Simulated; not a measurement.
Level of theory: DFT PBE, scalar-relativistic, plane waves, PAW. Cutoff 420 eV, Γ-centred meshes of about 0.25 Å⁻¹ or finer for metals and 0.3 Å⁻¹ for insulators (2π included), Gaussian smearing. Collinear spin where magnetic atoms keep a moment.

Temperature and zero-point effects are left out.

Two relaxed structures of SiO₃:

A. (ferromagnetic moments up to 0.4 μB)

```xyz
4
Lattice="3.4783 0.0000 0.0000 0.0000 3.4783 0.0000 0.0000 0.0000 3.4783" Properties=species:S:1:pos:R:3 pbc="T T T"
Si    0.0000    0.0000    0.0000
O     0.0000    1.7391    0.0000
O     0.0000    0.0000    1.7391
O     1.7391    0.0000    0.0000
```

B. (ferromagnetic moments up to 0.5 μB)

```xyz
8
Lattice="-2.6220 2.6220 3.8679 2.6220 -2.6220 3.8679 2.6220 2.6220 -3.8679" Properties=species:S:1:pos:R:3 pbc="T T T"
Si    2.6220    0.0000    1.9339
Si    0.0000    0.0000    0.0000
O     0.0000    0.0000    3.2614
O     0.0000    0.0000    4.4744
O     3.9186    0.0000    0.9436
O     1.3253    0.0000    0.9436
O     2.6220   -1.2966    2.9243
O     2.6220    1.2966    2.9243
```

Question: Which form is favoured at zero pressure, and by what margin per atom?

Answer: B is lower, by 0.63 eV/atom. A has the ReO3 type, space group Pm-3m (No. 221), 10.5 Å³/atom and no gap on its mesh; B has space group I-4m2 (No. 119), 13.3 Å³/atom and a gap of 1.93 eV. Counting O atoms around Si (those within 1.25 times the shortest such distance or 1.15 times the sum of covalent radii), A has Si 6 and B has Si 4. B holds O–O pairs (shortest 1.21 Å, as in O₂); in A the shortest O–O distance is 2.46 Å. The lower one is the more open, so pressure narrows the difference. In A, around Si lie 6 O at 1.74 Å; O has 2 Si at 1.74 Å. In B, Si on its first site has 4 O at 1.63 Å; Si on its second site is surrounded by 4 O at 1.63 Å; O on a site of symmetry 2mm has 1 O at 1.21 Å; 1 more site not described. Both come from trial cells of a structure search. The part of the Crystallography Open Database at hand lists SiO3 in space group No. 2, which no cell shown has.

Kohn–Sham gaps at this level usually fall short of measured ones. The magnetic state reached may not be the lowest. B has imaginary phonons (to 41i cm⁻¹), so it is a saddle point at this level. A kick in its own cell came back all the same. Other cells relaxed within their symmetry can be saddle points. Some candidate types were left out of the draw beforehand, so a known form may be missing.

Wall-clock times, where recorded: PBE cell relaxation (2 runs, 4 to 8 atoms), 14 to 74 s each on one thread; PBE phonon run, 15 min on 3 threads. They ran on AMD EPYC 9R45 (Zen 5). Launch command of the longest: `dft run input.yaml --threads 3 --pin off --max-ram 7680MiB --backend cpu --events-out ev --progress --plain --runs-dir out`. This isn't a like-for-like benchmark. The hosts were shared, so the times are rough. The program was a development build.
